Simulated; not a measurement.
**Relaxing Y3Rh**

All numbers below come from DFT PBE, scalar-relativistic, plane waves, PAW. Cutoff 420 eV, Γ-centred k mesh, Gaussian smearing, no spin polarisation in the final step.

Y3Rh was placed on the A15 structure type (Pm-3n, No. 223), with Rh in place of Si, Y in place of Cr, at a guessed volume.

```xyz
8
Lattice="6.0592 0.0000 0.0000 0.0000 6.0592 0.0000 0.0000 0.0000 6.0592" Properties=species:S:1:pos:R:3 pbc="T T T"
Y     0.0000    3.0296    1.5148
Y     0.0000    3.0296    4.5444
Y     1.5148    0.0000    3.0296
Y     4.5444    0.0000    3.0296
Y     3.0296    4.5444    0.0000
Y     3.0296    1.5148    0.0000
Rh    0.0000    0.0000    0.0000
Rh    3.0296    3.0296    3.0296
```

Cell and atoms relax at zero pressure; the relaxation can't lower the symmetry of the start. After a coarse first stage the cell is made exact in the group found at 0.06 Å.

Energies over the elements count from the elements' standard structures at the same level, with no empirical corrections.

Task: What does it relax into?

Result: It keeps Pm-3n (No. 223). The result has the A15 structure. Conventional cell: a = 5.866 Å. Y is coordinated by 2 Y at 2.93 Å, 4 Rh at 3.28 Å and 8 Y at 3.59 Å; Rh has 12 Y at 3.28 Å.

```
Y Rh
1.0
     5.86565    0.00000    0.00000
     0.00000    5.86565    0.00000
     0.00000    0.00000    5.86565
Y Rh
6 2
Cartesian
  0.0000 2.9328 1.4664
  0.0000 2.9328 4.3992
  1.4664 0.0000 2.9328
  4.3992 0.0000 2.9328
  2.9328 4.3992 0.0000
  2.9328 1.4664 0.0000
  0.0000 0.0000 0.0000
  2.9328 2.9328 2.9328
```

Task: What are its volume, energy, density and gap?

Result: The volume per atom is 25.23 Å³ and the density is 6.08 g/cm³. The energy over the elements is -0.06 eV/atom. The gap on the 6×6×6 mesh is 0 eV (a metal).

The final run used a 6×6×6 mesh on its 8-atom cell and 0.10 eV smearing. The k mesh leaves about 4 meV/atom of noise in metals. A structure relaxed within its symmetry needn't be a true minimum. The steps took about 80 core-seconds in all.

Cost: 3 runs of about 1.3 core-minutes in all, on Intel Xeon Platinum 8375C (Ice Lake) (shared hosts).